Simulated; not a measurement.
## CdBr2: relaxation

Launch command:

```bash
dft run input.yaml --threads 2 --pin off --max-ram 3584MiB --backend cpu --events-out ev --progress --plain --runs-dir out
```

Input:

```yaml
crystal:
  lattice:
    - [5.90810056, 3.34077746, 0.09081668]
    - [-2.02703558, 3.44066246, -0.01700144]
    - [2.05430224, 1.13170281, 6.48149254]
  atoms:
    - { symbol: Cd, position: [0.995407, 0.011538, 0.99023] }
    - { symbol: Cd, position: [0.529881, 0.495276, 0.997518] }
    - { symbol: Br, position: [0.255626, 0.518246, 0.73347] }
    - { symbol: Br, position: [0.732359, 0.015194, 0.761677] }
    - { symbol: Br, position: [0.24035, 0.00471, 0.268846] }
    - { symbol: Br, position: [0.743199, 0.508384, 0.265059] }
kpoints:
  mp_grid: { grid: [3, 5, 3], shift: [0.0, 0.0, 0.5] }
magnetization:
  spin_polarized: false
scf:
  occupations: { method: gaussian, width: 0.0684 }
  lower_state_search: "off"
hamiltonian:
  pseudopotentials: { kind: paw }
  xc: r2scan
basis:
  ecutwfc: 500
  fft_grid_basis: typed
relax:
  max_steps: 80
  cell: { p_target: 0.0 }
output:
  forces: true
  stress: true
  eigenvalues: true
  bader: false
  populations: true
  elf: true
  write_potential: true
  volumetric_format: npy
  dos:
    e_range: [-12, 8]
    de: 0.05
    projected: { site_lists: { Br: [Br], Cd: [Cd] } }
  write_density: true
checkpoint:
  read: saved_state
```

Origin of the cell: a known structure type with other elements, at an estimated volume, so it need not be a known compound.

The saved state is a converged single point of the same cell.

Steps («new basis» is an SCF on plane waves selected anew at the same cell):

| step | ΔF (meV/atom) | max force component (eV/Å) | P (GPa) | volume (Å³) | SCF iterations | step was |
| --- | --- | --- | --- | --- | --- | --- |
| 1 | 0.0 | 1.210 | -0.36 | 174.79 | 5 | accepted |
| 2 | -62.6 | 0.258 | 0.23 | 181.00 | 8 | accepted |
| 3 | -66.4 | 0.144 | 0.05 | 182.02 | 6 | accepted |
| 4 | -68.0 | 0.007 | 0.03 | 182.70 | 7 | accepted |
| 5 | -68.0 | 0.001 | 0.00 | 183.03 | 7 | accepted |
| 6 | -68.4 | 0.001 | 0.01 | 183.03 | 5 | new basis |

Step 1, with forces in eV/Å:

```xyz
6
Lattice="5.908 3.341 0.091 -2.027 3.441 -0.017 2.054 1.132 6.481" Properties=species:S:1:pos:R:3:forces:R:3 pbc="T T T" step=1
Cd    7.892    4.486    6.508    0.660    0.383    0.263
Cd    4.176    4.603    6.505   -1.210   -0.302    0.994
Br    1.967    3.467    4.768   -0.090   -0.106    0.784
Br    5.861    3.361    5.003    0.515   -0.081   -0.567
Br    1.963    1.123    1.764   -0.048   -0.015   -0.956
Br    3.905    4.532    1.777    0.173    0.122   -0.518
```

Step 2, with forces in eV/Å:

```xyz
6
Lattice="6.016 3.438 0.072 -2.037 3.494 -0.008 2.069 1.168 6.484" Properties=species:S:1:pos:R:3:forces:R:3 pbc="T T T" step=2
Cd    8.095    4.668    6.532   -0.144   -0.068    0.073
Cd    4.106    4.656    6.573   -0.226    0.008   -0.006
Br    1.980    3.521    4.962    0.258    0.087   -0.142
Br    6.025    3.484    4.998    0.051   -0.060    0.014
Br    1.965    1.146    1.615    0.143    0.073   -0.054
Br    4.011    4.665    1.602   -0.082   -0.040    0.115
```

Step 3, with forces in eV/Å:

```xyz
6
Lattice="6.034 3.480 0.050 -2.014 3.484 -0.003 2.052 1.180 6.510" Properties=species:S:1:pos:R:3:forces:R:3 pbc="T T T" step=3
Cd    8.095    4.713    6.545   -0.144   -0.080    0.037
Cd    4.083    4.687    6.589   -0.109    0.031   -0.067
Br    2.027    3.543    4.974    0.060    0.014   -0.023
Br    6.026    3.517    5.013    0.111    0.015    0.006
Br    1.981    1.181    1.591    0.022   -0.016    0.049
Br    4.003    4.677    1.607    0.060    0.036   -0.002
```

Step 6, with forces in eV/Å:

```xyz
6
Lattice="6.022 3.476 0.006 -2.009 3.479 -0.001 2.009 1.160 6.555" Properties=species:S:1:pos:R:3:forces:R:3 pbc="T T T" step=6
Cd    8.016    4.668    6.579    0.000    0.000    0.000
Cd    4.001    4.669    6.576    0.000    0.000    0.000
Br    1.994    3.512    5.014    0.000    0.000    0.001
Br    6.009    3.510    5.017    0.000    0.000    0.001
Br    1.991    1.190    1.580    0.000    0.000   -0.001
Br    3.997    4.668    1.583    0.000    0.000   -0.001
```

* Free energy lowered by: 68.4 meV/atom
* Volume change: 4.71 %
* Final pressure: 0.01 GPa
* Relaxation steps listed: 6
* Gap on the mesh: 3.77 eV

Time: 2.4 min on 2 threads of Arm Neoverse V2, on a shared host, peak memory 0.77 GiB, from a saved density.
